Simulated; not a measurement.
# TlCl (Pm-3m): G0W0 and the choice of datasets

```
Tl Cl
1.0
     3.80000    0.00000    0.00000
     0.00000    3.80000    0.00000
     0.00000    0.00000    3.80000
Tl Cl
1 1
Direct
  0.00000 0.00000 0.00000
  0.50000 0.50000 0.50000
```

Held fixed:

```yaml
orbitals: PBE
k_mesh: 4×4×4
empty_bands: 353
response_cutoff: 200 eV
frequencies: plasmon pole, fitted at 0 and 15.85i eV
q_→_0_term: analytic weight of Carrier, Rohra and Görling
band_sums: cut at the band count
spin-orbit_coupling: off
```

The gap is read direct at k = (0, 0, -0.5), linearised, between the Kohn-Sham band edges among the points solved. The direct gap is read between the top filled and lowest empty Kohn-Sham band at Γ. ε∞ is the electronic dielectric constant on this mesh.

| datasets, wave cutoff | KS gap (eV) | G0W0 gap (eV) | direct at Γ (eV) | ε∞ |
| --- | --- | --- | --- | --- |
| all-electron, 3630 eV | 2.00 | ? | ? | ? |
| hard PAW, 700 eV | 2.01 | 3.12 | 10.71 | 5.8 |
| hand-made PAW, accurate, 900 eV | 2.01 | 3.11 | 10.69 | 5.8 |
| hand-made PAW, 660 eV | 2.01 | 3.11 | 10.69 | 5.8 |
| JTH PAW, 700 eV | 2.01 | 3.19 | 10.80 | 5.8 |
| soft PAW (1st gen.), 420 eV | 2.01 | 3.14 | 10.65 | 5.8 |
| norm-conserving, 820 eV | 2.01 | 3.29 | 11.14 | 5.8 |

(1) Fill in the row for all-electron, 3630 eV.

Results:

(1) G0W0 gap 3.13 eV, direct at Γ 10.72 eV, ε∞ 5.8.

The cell is a model at fixed atoms and needn't be the relaxed known crystal. Soft PAW datasets can miss an all-electron G0W0 gap by more than 5 %. With norm-conserving pseudopotentials the core–valence exchange is only approximate, which can shift gaps by tenths of an eV and RPA lattice constants by most of a per cent. Points k are given in fractions of the reciprocal vectors. The mesh is coarse, so these are values at the stated settings, not converged ones. Band sums or response are cut, so the gap isn't at its basis limit. Filled d shells converge slowest, and with PAW files the limit can differ from the all-electron one by tenths of an eV. The gap is read on the mesh, and the crystal's band edges can lie off it. Meshes this coarse can overestimate the dielectric constant by a tenth and more.
